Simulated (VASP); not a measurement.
Input of a VASP 6.6.1 run:

The input INCAR:

```
SYSTEM = AlNi
PREC = Accurate
ENCUT = 520
EDIFF = 1E-7
ISMEAR = 1
SIGMA = 0.1
LREAL = .FALSE.
LASPH = .TRUE.
NELM = 120
ALGO = Normal
ISIF = 2
LWAVE = .FALSE.
LCHARG = .FALSE.
LDIPOL = .TRUE.
IDIPOL = 3
DIPOL = 0.5 0.5 0.500
IBRION = 2
NSW = 90
EDIFFG = -0.02
KPAR = 4
```

KPOINTS

```
regular mesh
0
G
  8 6 1
  0 0 0
```

Contents of POSCAR:

```
AlNi
1.0
    3.9672366900      0.0000000000      0.0000000000
    0.0000000000      5.6105200000      0.0000000000
    0.0000000000      0.0000000000     30.3944291800
Ni Al
8 8
Direct
    0.0000000000      0.7500000000      0.4000413000
    0.0000000000      0.2500000000      0.4000413000
    0.5000000000      0.7500000000      0.4666782600
    0.5000000000      0.2500000000      0.4666782600
    0.0000000000      0.7500000000      0.5333184800
    0.0000000000      0.2500000000      0.5333184800
    0.5000000000      0.7500000000      0.5999587000
    0.5000000000      0.2500000000      0.5999587000
    0.5000000000      0.5000000000      0.4000413000
    0.5000000000      0.0000000000      0.4000413000
    0.0000000000      0.5000000000      0.4666782600
    0.0000000000      0.0000000000      0.4666782600
    0.5000000000      0.5000000000      0.5333184800
    0.5000000000      0.0000000000      0.5333184800
    0.0000000000      0.5000000000      0.5999587000
    0.0000000000      0.0000000000      0.5999587000
```

Potentials or basis: VASP PAW LDA potentials, release 64 (Ni, Al).

Launch:

```console
$ cat potpaw_LDA.64/Ni/POTCAR potpaw_LDA.64/Al/POTCAR > POTCAR
$ mpirun -np 4 vasp_std > vasp.out
```

(1) What does it give for the band gap on the k mesh?

(2) Predict the energy gained by relaxing.

## Answers

(1) none (metal or under the smearing width).

(2) 20.7 meV/atom.

Run time: the LDA relaxation behind this (16 atoms in its input) took 62 min on 4 MPI ranks of Intel Xeon Platinum 8488C (Sapphire Rapids). The host was shared with other jobs.
